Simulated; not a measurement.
Al4Sb3P as one 8-atom ordering (P-43m) on the zincblende lattice: a single-point calculation in a plane-wave code (PBE+SOC). The geometry is the r2SCAN minimum.

input.yaml:
```yaml
crystal:
  lattice:
    - [5.9978304564, 0.0, 0.0]
    - [0.0, 5.9978304564, 0.0]
    - [0.0, 0.0, 5.9978304564]
  atoms:
    - { symbol: P, position: [0.0, 0.0, 0.0] }
    - { symbol: Al, position: [0.7643912286, 0.7643912286, 0.7643912286] }
    - { symbol: Sb, position: [0.5, 0.5, 0.0] }
    - { symbol: Al, position: [0.2356087714, 0.2356087714, 0.7643912286] }
    - { symbol: Sb, position: [0.5, 0.0, 0.5] }
    - { symbol: Al, position: [0.2356087714, 0.7643912286, 0.2356087714] }
    - { symbol: Sb, position: [0.0, 0.5, 0.5] }
    - { symbol: Al, position: [0.7643912286, 0.2356087714, 0.2356087714] }
kpoints:
  mp_grid: { grid: [4, 4, 4] }
  band_path:
    path: [[0.0, 0.0, 0.0], [0.0, 0.5, 0.0], [0.5, 0.5, 0.0], [0.5, 0.5, 0.5]]
    npoints: 1
hamiltonian:
  xc: pbe
scf:
  occupations: { method: fermi_dirac, width: 0.02 }
  n_extra_bands: 12
magnetization:
  noncollinear: true
  spin_orbit: true
output:
  forces: true
  stress: true
  eigenvalues: true
```

Problem. It took 8.1 s on 1 × NVIDIA H100 80GB HBM3 with 2 threads of AMD EPYC 7R13 Processor (Zen 3) (shared host), load about 1.4 per core. What peak of host memory did it reach?

Solution. About 1.3 GiB.

Abridged output:
```
Pseudopotential: P, paw_fr, valence charge 5, recommended cutoff 420 eV (normal)
Pseudopotential: Al, paw_fr, valence charge 3, recommended cutoff 420 eV (normal)
Pseudopotential: Sb, paw_fr, valence charge 15, recommended cutoff 420 eV (normal)
Functional definition: PBE
Crystal: 8 atoms, lattice volume = 215.766 Å³
Basis set: ecut = 420 eV, 4169 PW (Γ)
Bands: 74, of which v1, the nominal top of the filled ones, is band 62 counted from 1 (61 counted from 0)
Symmetry: 24 space group operations + 24 with time reversal
Magnetic group: BNS 215.71 (UNI 1573)
k-points: 10 of 64 (time reversal used)
SCF converged after 8 iterations
Free energy (F): -22368.272453 eV
Fermi energy:    6.553066 eV
--- Forces (eV/Å), atoms counted from 1 ---
  atom   1  P       0.00000      0.00000      0.00000
  atom   2  Al      0.02826      0.02826      0.02826
  atom   3  Sb      0.00000      0.00000      0.00000
  atom   4  Al    -0.02826    -0.02826      0.02826
  atom   5  Sb      0.00000      0.00000      0.00000
  atom   6  Al    -0.02826      0.02826    -0.02826
  atom   7  Sb      0.00000      0.00000      0.00000
  atom   8  Al      0.02826    -0.02826    -0.02826
--- Stress (GPa, compression-positive) ---
        1.224164       0.000000       0.000000
        0.000000       1.224164       0.000000
        0.000000       0.000000       1.224164
  P = ⅓ Tr σ = 1.2242 GPa (12.242 kbar)
```

bands.tsv, columns around the gap (it counts bands from 0):
```tsv
# k_distance	band_52	band_53	band_54	band_55	band_56	band_57	band_58	band_59	band_60	band_61	band_62	band_63	band_64	band_65	band_66	band_67	band_68	band_69
# fermi_ev = 6.553066
# [0, 0, 0] at k_distance = 0.000000
# [0, 0.5, 0] at k_distance = 0.523788
# [0.5, 0.5, 0] at k_distance = 1.047576
# [0.5, 0.5, 0.5] at k_distance = 1.571365
# levels_relative_to = fermi_ev
0.000	-2.678	-2.678	-2.501	-2.501	-0.912	-0.912	-0.347	-0.347	-0.347	-0.347	0.486	0.486	0.486	0.486	0.501	0.501	0.987	0.987
0.524	-3.065	-3.065	-2.377	-2.377	-2.193	-2.193	-1.773	-1.773	-1.457	-1.457	1.206	1.206	1.360	1.360	2.404	2.404	2.581	2.581
1.048	-3.097	-3.097	-2.027	-2.027	-1.856	-1.856	-1.375	-1.375	-0.996	-0.996	1.696	1.696	1.941	1.941	2.433	2.433	2.436	2.436
1.571	-1.459	-1.459	-1.212	-1.212	-1.212	-1.212	-0.857	-0.857	-0.857	-0.857	0.333	0.333	1.165	1.165	1.165	1.165	1.167	1.167
```
In order the rows are Γ, X, M, R.

PBE+SOC gives an indirect gap of 0.68 eV, from Γ to R; the least direct gap is 0.83 eV at Γ. The gap is the least over the mesh and the extra points. The mean pressure at these positions is +1.22 GPa, compression counted positive. The largest force is 0.05 eV/Å.

All values are calculated for a non-magnetic cell, which may be hypothetical.
